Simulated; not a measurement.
Theory: DFT PBE, scalar-relativistic, plane waves, PAW. The screen uses 420 eV, coarse Γ-centred meshes (up to 0.6 Å⁻¹ on the start cell), Gaussian smearing of 0.2 eV, tolerances of 0.08 eV/Å and 0.8 GPa and 16 steps at most, with the symmetry of each start kept. No spin polarisation. Energies are free energies per atom, good to about 0.1 eV/atom between metallic cells, end volumes are rough, and groups of ends are read at 0.1 Å.

Two unrelaxed guesses for Ca2Al2O3:

A.

```yaml
crystal:
  lattice:
    - [3.45000, 0.00000, 0.00000]
    - [-1.72500, 2.98779, 0.00000]
    - [0.00000, 0.00000, 10.10000]
  atoms:
    - { symbol: Ca, position: [0.66667, 0.33333, 0.87500] }
    - { symbol: Ca, position: [0.33333, 0.66667, 0.12500] }
    - { symbol: Al, position: [0.33333, 0.66667, 0.57200] }
    - { symbol: Al, position: [0.66667, 0.33333, 0.42800] }
    - { symbol: O, position: [0.33333, 0.66667, 0.75000] }
    - { symbol: O, position: [0.66667, 0.33333, 0.25000] }
    - { symbol: O, position: [0.00000, 0.00000, 0.00000] }
```

B.

```yaml
crystal:
  lattice:
    - [3.45924, 0.00000, 0.00000]
    - [-1.72962, 2.99579, 0.00000]
    - [0.00000, 0.00000, 8.41140]
  atoms:
    - { symbol: Ca, position: [0.33333, 0.66667, 0.16292] }
    - { symbol: Ca, position: [0.66667, 0.33333, 0.83708] }
    - { symbol: Al, position: [0.33333, 0.66667, 0.56876] }
    - { symbol: Al, position: [0.66667, 0.33333, 0.43124] }
    - { symbol: O, position: [0.33333, 0.66667, 0.69726] }
    - { symbol: O, position: [0.66667, 0.33333, 0.30274] }
    - { symbol: O, position: [0.00000, 0.00000, 0.00000] }
```

Problem. Which is lower as given, and which after relaxing?

Solution. As given, A is lower by 5.98 eV/atom. Relaxed, both fall into the same structure. A goes from P-3m1 at 14.9 Å³/atom to P-3m1 at 15.7 Å³/atom and gains 0.08 eV/atom. B goes from P-3m1 at 12.5 Å³/atom to P-3m1 at 15.8 Å³/atom and gains 6.05 eV/atom. The closest pair in A goes from Al–O at 1.80 Å to Al–O at 1.72 Å. The closest pair in B goes from Al–O at 1.08 Å to Al–O at 1.72 Å. At the end, in A: Ca is surrounded by 6 O at 2.36–2.45 Å; Al is surrounded by 1 O at 1.72 Å; O on a site of symmetry 3m is surrounded by 1 Al at 1.72 Å and 3 Ca at 2.36 Å; 1 more site not described.

Run times: of two of the runs behind this (PBE cell relaxation; inputs of 7 atoms), the shorter took 7.5 s of wall time and the longer 13 s, on one thread of Intel Xeon 6975P-C (Granite Rapids). Launch command: `dft run input.yaml --threads 1 --pin off --max-ram 2560MiB --backend cpu --events-out ev --progress --plain --runs-dir out`. The hosts were shared with other jobs. The program was a development build.
